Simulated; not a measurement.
**Vibrational response of Rb$_{2}$O at 2.1 GPa**

These are results of DFT LDA, scalar-relativistic, plane waves, PAW, not measurements. Settings: 420 eV plane-wave cutoff, Γ-centred 8×8×8 mesh, fixed occupations. No spin polarisation. Phonons by linear response, acoustic sum rule imposed.

The cell is fixed (symmetry leaves no force on the atoms) and stands under 2.1 GPa:
```xyz
3
Lattice="0.0000 3.2094 3.2094 3.2094 0.0000 3.2094 3.2094 3.2094 0.0000" Properties=species:S:1:pos:R:3 pbc="T T T"
O     0.0000    0.0000    0.0000
Rb    1.6047    1.6047    1.6047
Rb    4.8141    4.8141    4.8141
```

The cell is the ideal cubic antifluorite prototype.

Question: Give the high-frequency dielectric tensor ε∞.

Answer:
```
3.75 0.00 0.00
0.00 3.75 0.00
0.00 0.00 3.75
```

Question: Give the Born effective charges.

Answer:
```json
{"atom": "O (atom 1)", "Z*xx": "-2.16", "Z*yy": "-2.16", "Z*zz": "-2.16", "mean": "-2.16"}
{"atom": "Rb (atom 2)", "Z*xx": "1.08", "Z*yy": "1.08", "Z*zz": "1.08", "mean": "1.08"}
```

Question: How large is the static dielectric tensor with the ions free to move, and what share of it is ionic?

Answer:
```
8.4 0.0 0.0
0.0 8.4 0.0
0.0 0.0 8.4
```
The ions give 56 % of its trace.

Time and hardware: the LDA phonon run behind this took 2.3 min of wall time on one thread (processor not recorded). Command: `dft run input.yaml --threads 1 --pin off --max-ram 1228MiB --backend cpu --events-out ev --progress --plain --runs-dir out`. The program was a development build.
